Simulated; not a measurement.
Level of theory: DFT PBE, scalar-relativistic, plane waves, PAW. All cells share a 420 eV cutoff and Γ-centred k meshes spaced at most about 0.3 Å⁻¹ (about 0.25 or finer for metals, 2π included). No spin polarisation.

Each guess is relaxed in cell and atoms at zero pressure, on a coarse mesh first where it starts far from rest and then on a converged one. The steps can't lower the symmetry of the start, but it can rise. Energies are static (0 K, no zero-point motion).

Two unrelaxed guesses for Al2B2As:

Guess 1.

```
CELL_PARAMETERS angstrom
3.61055 0.00000 0.00000
-1.80527 3.12683 0.00000
0.00000 0.00000 7.21599
ATOMIC_POSITIONS crystal
Al 0.00000 0.00000 0.19682
Al 0.00000 0.00000 0.80318
B 0.00000 0.00000 0.60556
B 0.00000 0.00000 0.39444
As 0.00000 0.00000 0.00000
```

Guess 2.

```
CELL_PARAMETERS angstrom
1.85578 -6.30996 0.00000
1.85578 6.30996 0.00000
0.00000 0.00000 3.24844
ATOMIC_POSITIONS crystal
Al 0.36662 0.63338 0.00000
Al 0.63338 0.36662 0.00000
B 0.20338 0.79662 0.50000
B 0.79662 0.20338 0.50000
As 0.00000 0.00000 0.50000
```

**Question.** Do they relax into the same structure? If not, which is lower?

**Answer.** No. Guess 2 ends lower, by 0.59 eV/atom. Guess 1: P6/mmm at 16.3 Å³/atom → P6/mmm at 15.1 Å³/atom; Guess 2: Cmmm at 15.2 Å³/atom → Cmmm at 12.8 Å³/atom. Counting As or B atoms around Al (for each partner element, those within 1.25 times its shortest distance or 1.15 times the sum of covalent radii, where it is the nearest in units of that sum or under 1.3), the end of guess 1 has Al 2 and the end of guess 2 has Al 10. The end of guess 1 holds B–B pairs (shortest 1.60 Å); the end of guess 2 holds B–B chains (shortest 1.63 Å). End of guess 1. Conventional cell: a = 2.759 Å, c = 11.457 Å. Al is surrounded by 1 B at 2.16 Å, 6 Al at 2.76 Å and 1 As at 2.76 Å; B is surrounded by 1 B at 1.60 Å and 1 Al at 2.16 Å; around As lie 6 As at 2.76 Å and 2 Al at 2.76 Å. End of guess 2. Conventional cell: a = 2.998 Å, b = 13.418 Å, c = 3.192 Å. Around Al lie 6 B at 2.34–2.45 Å and 4 As at 2.93 Å; B has 2 B at 1.63 Å, 6 Al at 2.34–2.45 Å, 2 B at 3.00 Å and 1 As at 3.04 Å; As has 8 Al at 2.93 Å, 2 As at 3.00 Å, 2 B at 3.04 Å and 2 As at 3.19 Å.

Ends held by symmetry can be saddle points. Even the lowest of the cells shown lies +0.25 eV/atom against the elements. Some types were kept out of the candidates beforehand, so the set may lack a known form.
